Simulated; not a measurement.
The elements of this relaxed trial crystal are hidden behind letters.

```
lattice vectors (Å)
  -1.5605    1.5605    5.9329
   1.5605   -1.5605    5.9329
   1.5605    1.5605   -5.9329
fractional positions
X 0.6187 0.6187 0.0000
X 0.3813 0.3813 0.0000
Z 0.0000 0.0000 0.0000
```

Method: DFT PBE, scalar-relativistic, plane waves, PAW, and for the lanthanide a 4f-in-core norm-conserving potential. The final run on the 3-atom cell used 690 eV, a Γ-centred 20×20×20 mesh, 0.10 eV smearing and no spin polarisation.

- Space group: I4/mmm (No. 139)
- Conventional cell: a = 3.121 Å, c = 11.866 Å
- Volume per atom: 19.26 Å³
- Density: 9.54 g/cm³
- Formation energy: −0.37 eV/atom
- Gap on the 20×20×20 mesh of the 3-atom cell: 0 eV (a metal)

Energies are uncorrected and count from the elements' standard states at the same level.

Task: X is a lanthanide and Z is a p-block element of period 2. Which elements are they?

Result: X = Tb, Z = N, so the formula is Tb2N. Density times volume gives a mean mass of 9.54 × 19.26/1.6605 = 110.7 u per atom, and this set has 110.6 u. Among the elements that the hints allow, noble gases aside, only these give it. Tb is surrounded by 4 N at 2.62 Å, 1 Tb at 2.82 Å, 4 Tb at 3.12 Å, 4 Tb at 3.82 Å, 4 Tb at 4.20 Å and 4 Tb at 4.41 Å; around N lie 8 Tb at 2.62 Å and 4 N at 3.12 Å.

An odd number of valence electrons (the lanthanide is held trivalent, its 4f shell in the core) allows no gap without spin; another valence of the lanthanide, a larger cell or a magnetic state could open one. The cell is a metal run without spin; a magnetic state may lie lower. Symmetry constrained the relaxation, so the result can be a saddle point. Another cell of Tb2N relaxed alike, in P-3m1, lies 0.63 eV/atom lower, so this cell isn't the stable form at this level.

The lanthanide is trivalent by construction, without f bands, f moments or other valences. The reference runs of the other elements, and any phases without the lanthanide, used 420 eV, which shifts energies against them by under 10 meV/atom. The lanthanide's reference is the lowest of its hcp, dhcp and fcc cells.

Wall-clock times with 3 atoms in the input, where recorded: PBE single point, 7.2 s; PBE cell relaxation (3 runs), 1.9 to 13 min each. They ran on one thread of Intel Xeon at 2.5 GHz (Skylake/Cascade Lake). Launch command: `dft run input.yaml --threads 1 --pin off --max-ram 2560MiB --backend cpu --events-out ev --progress --plain --runs-dir out`. This isn't a like-for-like benchmark. The hosts were shared, and the program was a development build.
